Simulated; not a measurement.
MgF2, MgCl2, MgBr2, MgI2: one prototype (1T monolayer), with F, Cl, Br, I on the same site. Each was relaxed with r2SCAN in a plane-wave code, and the gaps are read on those cells (d direct, i indirect). No spin polarisation and no zero-point or thermal terms; whether a cell exists isn't addressed.

```json
{"compound": "MgF2", "a (Å)": "3.062", "gap, PBE (eV)": "7.66 i (K–Γ (0.50) → Γ)", "gap, r2SCAN (eV)": "8.70 i (K–Γ (0.50) → Γ)", "gap, HSE06 (eV)": "9.84 i (K–Γ (0.50) → Γ)"}
{"compound": "MgCl2", "a (Å)": "3.640", "gap, PBE (eV)": "6.09 d (Γ)", "gap, r2SCAN (eV)": "7.04 d (Γ)", "gap, HSE06 (eV)": "7.47 d (Γ)"}
{"compound": "MgBr2", "a (Å)": "3.851", "gap, PBE (eV)": "4.86 d (Γ)", "gap, r2SCAN (eV)": "5.76 d (Γ)", "gap, HSE06 (eV)": "6.07 d (Γ)"}
```

**Question.** Fill in the row for MgI2.

**Answer.**

| compound | a (Å) | gap, PBE (eV) | gap, r2SCAN (eV) | gap, HSE06 (eV) |
| --- | --- | --- | --- | --- |
| MgI2 | 4.189 | 3.67 i (Γ → M) | 4.30 i (Γ → M) | 4.63 i (Γ → M) |

Around Mg lie 6 I at 2.94 Å; around I lie 3 Mg at 2.94 Å.

Spin-orbit coupling is left out, which matters wherever the heavy atoms make up the band edges.

Where an edge lies off the special points, it is a point of the mesh or the k point where a search put PBE's edge or least direct gap, reused for the other functionals, whose own edges may lie a little apart; PBE's own value is read along its path and can be a few hundredths of an eV high.

The meshes of the hybrids are coarse, so their gaps aren't converged to the digits shown.

Cost: 20 timed runs behind this (inputs of 3 atoms) needed 4 to 66 s of wall time each (median 16 s), on 2 to 4 threads of AMD EPYC 7R13 (Zen 3), where recorded, plus one NVIDIA H100 GPU for 9 of the runs. Of these: PBE band structure (4 runs), 4 to 10 s each on 2 to 4 threads; HSE06 single point (4 runs), 27 to 66 s each on 2 to 4 threads, plus one NVIDIA H100 GPU for 3 of the runs. This isn't a like-for-like benchmark. Some hosts were shared with other jobs. The program was a development build.
